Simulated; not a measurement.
# Course of a relaxation: SrDy3Ru

A trial structure of SrDy3Ru was built thus: random cell by space group and Wyckoff sites (P6/mmm, No. 191). Its size is a rough estimate.

```
Sr Dy Ru
1.0
     5.21595    0.00000    0.00000
    -2.60797    4.51714    0.00000
     0.00000    0.00000    5.48571
Sr Dy Ru
1 3 1
Direct
  0.00000 0.00000 0.50000
  0.50000 0.00000 0.50000
  0.00000 0.50000 0.50000
  0.50000 0.50000 0.50000
  0.00000 0.00000 0.00000
```

Theory: DFT PBE, scalar-relativistic, plane waves, PAW, and for the lanthanide a 4f-in-core norm-conserving potential. Cutoff 630 eV, Gaussian smearing, Γ-centred meshes. Cell and atoms relax first on a coarse mesh and then on a finer one. In between, the cell is made exact in the group found at 0.06 Å. In metals the finer mesh still leaves noise of several meV/atom or more. The steps can't lower the symmetry of their start. Collinear spin is switched on along the way, since trial moments persisted in a coarse test.

Steps on the 6×6×4 mesh (5 atoms, 11 steps). The free energy counts from the last step; some steps are skipped; the plane-wave basis is renewed at times, which shifts energy and pressure.

| step | ΔF (meV/atom) | V (Å³/atom) | P (GPa) |
| --- | --- | --- | --- |
| 1 | 1771.5 | 25.85 | 23.38 |
| 2 | 1167.5 | 27.89 | 15.07 |
| 3 | 681.2 | 29.40 | 9.71 |
| 4 | 342.1 | 30.42 | 6.59 |
| 5 | 178.3 | 32.08 | 3.78 |
| 7 | 126.3 | 34.92 | 0.02 |
| 8 | 29.5 | 34.92 | 2.33 |
| 9 | 3.2 | 37.21 | 0.55 |
| 10 | 2.3 | 38.21 | -0.13 |
| 11 | 0.0 | 38.21 | -0.10 |

The relaxed structure, after a last relaxation on the converged mesh:

```
Sr Dy Ru
1.0
     6.79935    0.00000    0.00000
    -3.39967    5.88841    0.00000
     0.00000    0.00000    4.71405
Sr Dy Ru
1 3 1
Direct
  0.00000 0.00000 0.50000
  0.50000 0.00000 0.50000
  0.00000 0.50000 0.50000
  0.50000 0.50000 0.50000
  0.00000 0.00000 0.00000
```

The symmetry stays P6/mmm (No. 191). The volume per atom grows by 46.0 %, from 25.8 to 37.7 Å³. The shortest distance goes from 2.61 Å (Sr–Dy and Dy–Dy) to 2.36 Å (Sr–Ru). The ratio c/a of the conventional cell changes by a factor of 0.66. The energy falls by about 1.8 eV/atom (the start's value is from the coarse mesh). Sr has 2 Ru at 2.36 Å and 6 Dy at 3.40 Å; Dy has 2 Sr at 3.40 Å and 4 Dy at 3.40 Å; Ru is surrounded by 2 Sr at 2.36 Å.

| Property | Result |
| --- | --- |
| Volume per atom | 37.75 Å³ |
| Density | 5.95 g/cm³ |
| Formation energy | +1.51 eV/atom |
| Gap on the 6×6×8 mesh of the 5-atom cell | 0 eV (a metal) |
| Net moment per atom | 0.00 μB |
| Moment by site | all under 0.1 μB |

Formation energies are uncorrected and refer to the elements' standard structures at the same level.

The last run used collinear spin and Gaussian smearing of 0.10 eV. A structure relaxed within its symmetry needn't be a true minimum. In all, the 4 runs took 10 min on 1 thread of Arm Neoverse V2 (shared host). Another cell of SrDy3Ru relaxed alike but without spin, in Pm-3m, lies 1.64 eV/atom lower, so this cell isn't the stable form at this level.

The lanthanide is trivalent by construction, without f bands, f moments or other valences. The reference runs of the other elements, and any phases without the lanthanide, used 420 eV, which shifts energies against them by under 10 meV/atom. The lanthanide's reference is the lowest of its hcp, dhcp and fcc cells. Site moments count only spheres around the atoms; the net moment includes the space between them.
